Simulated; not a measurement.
MgCd₂O₃ (Cmc2_1) at 2 levels of theory

One geometry, relaxed with PBE; plane waves with PAW potentials, scalar-relativistic. No spin polarisation. Gaps are the least over mesh and band path; pressure is positive in compression.

```yaml
crystal:
  lattice:
    - [5.31880, -3.06590, 0.00000]
    - [5.31880, 3.06590, 0.00000]
    - [0.00000, 0.00000, 5.56096]
  atoms:
    - { symbol: Mg, position: [0.83909, 0.16091, 0.00419] }
    - { symbol: Mg, position: [0.16091, 0.83909, 0.50419] }
    - { symbol: Cd, position: [0.50965, 0.16487, 0.49621] }
    - { symbol: Cd, position: [0.83513, 0.49035, 0.49621] }
    - { symbol: Cd, position: [0.49035, 0.83513, 0.99621] }
    - { symbol: Cd, position: [0.16487, 0.50965, 0.99621] }
    - { symbol: O, position: [0.52549, 0.16752, 0.90100] }
    - { symbol: O, position: [0.83248, 0.47451, 0.90100] }
    - { symbol: O, position: [0.86349, 0.13651, 0.36140] }
    - { symbol: O, position: [0.16752, 0.52549, 0.40100] }
    - { symbol: O, position: [0.47451, 0.83248, 0.40100] }
    - { symbol: O, position: [0.13651, 0.86349, 0.86140] }
```

```
level  cutoff (eV)  k mesh  gap (eV)  pressure (GPa)
  PBE          420   6×6×6      0.85             0.0
```

Q: What comes out on the same cell with r2SCAN?

A:
```json
{"level": "r2SCAN", "cutoff (eV)": "500", "k mesh": "6×6×6", "gap (eV)": "1.23", "pressure (GPa)": "-3.7"}
```

It was reached by relaxing an invented guess, and it needn't be the stable form of this composition.

Wall time of the runs with 12 atoms in the input, where recorded: PBE cell relaxation (2 runs), 58 s to 7.8 min each; PBE single point, 10 min; r2SCAN single point, 17 min. They ran on one thread of Intel Xeon at 2.5 GHz (Skylake/Cascade Lake). The times give a sense of scale, and aren't a controlled comparison. The hosts were shared, and the program was a development build.
